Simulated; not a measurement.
# Ti6Ge5: the cost of one run

Method: DFT, PBE, plane-wave PAW, default files, scalar-relativistic.

1 further run of the same task is left out (it didn't finish).

## Step 1: The system as given

It takes space group Ibam (No. 72, orthorhombic). Conventional cell: a = 7.954 Å, b = 16.915 Å, c = 5.233 Å, α = 90.00°, β = 90.00°, γ = 90.00°. Ti (site symmetry m) is surrounded by 7 Ge at 2.61 to 2.95 Å. Ti (site symmetry m) is surrounded by 7 Ge at 2.49 to 2.87 Å. Ti (site symmetry 2) is surrounded by 6 Ge at 2.58 to 2.74 Å and 2 Ti at 2.62 Å. Ge (site symmetry m) has 9 Ti at 2.55 to 2.95 Å as nearest neighbours. Ge (site symmetry m) is surrounded by 7 Ti at 2.49 to 2.87 Å and 1 Ge at 2.76 Å. Ge (site symmetry 222) has 2 Ge at 2.62 Å and 8 Ti at 2.65 to 2.87 Å as nearest neighbours.

As a file:

```xyz
22
Lattice="-3.9770 8.4575 2.6165 3.9770 -8.4575 2.6165 3.9770 8.4575 -2.6165" Properties=species:S:1:pos:R:3 pbc="T T T"
Ti    0.9139    2.3901    0.0000
Ti    3.0631    6.0674    2.6165
Ti   -0.9139    2.3901    2.6165
Ti    4.8909    6.0674    0.0000
Ti    1.9280    7.4003    0.0000
Ti    2.0490    1.0572    2.6165
Ti   -1.9280    7.4003    2.6165
Ti    5.9050    1.0572    0.0000
Ti    3.9770   -3.2375    1.3082
Ti    3.9770    3.2375    1.3082
Ti    0.0000   11.6950    1.3082
Ti    0.0000    5.2200    1.3082
Ge    2.3806    4.8884    0.0000
Ge    1.5964    3.5691    2.6165
Ge    1.5964   13.3459    0.0000
Ge    2.3806   -4.8884    2.6165
Ge    3.2142    1.1485    0.0000
Ge    0.7628    7.3090    2.6165
Ge    0.7628    9.6060    0.0000
Ge    3.2142   -1.1485    2.6165
Ge    0.0000    0.0000    3.9247
Ge    0.0000    0.0000    1.3082
```

The earlier run gave: no gap over 0.1 eV on the mesh, largest force 0.120 eV/Å, pressure 0.8 GPa.

The printed gradients, by site:

```tsv
site	atoms	first shell	V_zz (10²¹ V/m²)	η	C_Q (MHz)
Ti1	1, 2, 3, 4	7 Ge at 2.61–2.95 Å	2.02	0.54	12.1 (⁴⁹Ti)
Ti5	5, 6, 7, 8	7 Ge at 2.49–2.87 Å	-2.40	0.69	-14.3 (⁴⁹Ti)
Ti9	9, 10, 11, 12	6 Ge at 2.58–2.74 Å, 2 Ti at 2.62 Å	-3.03	0.85	-18.1 (⁴⁹Ti)
Ge13	13, 14, 15, 16	9 Ti at 2.55–2.95 Å, 2 Ge at 3.03 Å	-11.11	0.55	52.7 (⁷³Ge)
Ge17	17, 18, 19, 20	7 Ti at 2.49–2.87 Å, 3 Ge at 2.76–3.03 Å; also 2 Ge at 3.48 Å	-11.21	0.18	53.1 (⁷³Ge)
Ge21	21, 22	2 Ge at 2.62 Å, 8 Ti at 2.65–2.87 Å	-10.04	0.89	47.6 (⁷³Ge)
```

C_Q = eQV_zz/h, which is 24.18 MHz for Q = 1 b and V_zz = 10²¹ V/m²; η = (V_xx − V_yy)/V_zz. Quadrupole moments are those of Pyykkö's year-2017 table.

## Step 2: Z stretched by -2 %, ions relaxed

Contents of input.yaml:

```yaml
crystal:
  lattice:
    - [-3.977, 8.4575, 2.56417]
    - [3.977, -8.4575, 2.56417]
    - [3.977, 8.4575, -2.56417]
  atoms:
    - { symbol: Ti, position: [0.1416525772, 0.1126398949, 0.254292472] }
    - { symbol: Ti, position: [0.8583474228, 0.8873601051, 0.745707528] }
    - { symbol: Ti, position: [0.6416525772, 0.3873601051, 0.0290126823] }
    - { symbol: Ti, position: [0.3583474228, 0.6126398949, 0.9709873177] }
    - { symbol: Ti, position: [0.43689237, 0.2422657724, 0.6791581424] }
    - { symbol: Ti, position: [0.56310763, 0.7577342276, 0.3208418576] }
    - { symbol: Ti, position: [0.93689237, 0.2577342276, 0.1946265976] }
    - { symbol: Ti, position: [0.06310763, 0.7422657724, 0.8053734024] }
    - { symbol: Ti, position: [0.058508092, 0.75, 0.308508092] }
    - { symbol: Ti, position: [0.441491908, 0.75, 0.691491908] }
    - { symbol: Ti, position: [0.941491908, 0.25, 0.691491908] }
    - { symbol: Ti, position: [0.558508092, 0.25, 0.308508092] }
    - { symbol: Ge, position: [0.2888587182, 0.2991627165, 0.5880214346] }
    - { symbol: Ge, position: [0.7111412818, 0.7008372835, 0.4119785654] }
    - { symbol: Ge, position: [0.7888587182, 0.2008372835, 0.9896960017] }
    - { symbol: Ge, position: [0.2111412818, 0.7991627165, 0.0103039983] }
    - { symbol: Ge, position: [0.067873261, 0.4025000451, 0.4703733061] }
    - { symbol: Ge, position: [0.932126739, 0.5974999549, 0.5296266939] }
    - { symbol: Ge, position: [0.567873261, 0.0974999549, 0.6653732159] }
    - { symbol: Ge, position: [0.432126739, 0.9025000451, 0.3346267841] }
    - { symbol: Ge, position: [0.75, 0.75, 0.0] }
    - { symbol: Ge, position: [0.25, 0.25, 0.0] }
kpoints:
  mp_grid: { grid: [8, 8, 8] }
scf:
  occupations: { method: fermi_dirac, width: 0.05 }
hamiltonian:
  xc: pbe
  pseudopotentials: { kind: paw }
output:
  forces: true
  stress: true
  populations: true
  efg:
    quadrupole_moments_barn: { Ti: 0.247, Ge: -0.196 }
    contact_densities: true
  write_density: true
  write_potential: true
  elf: true
  volumetric_format: npy
relax:
  f_tol: 0.02
  max_steps: 60
```

On the command line:

```sh
> dft run input.yaml --threads 4 --pin off --max-ram 8192MiB --backend cpu --events-out ev --progress --plain --runs-dir out
```

What time and memory should one allow on 4 threads of Arm Neoverse N1, shared host?

About 11 min, with a peak of 4.8 GiB.
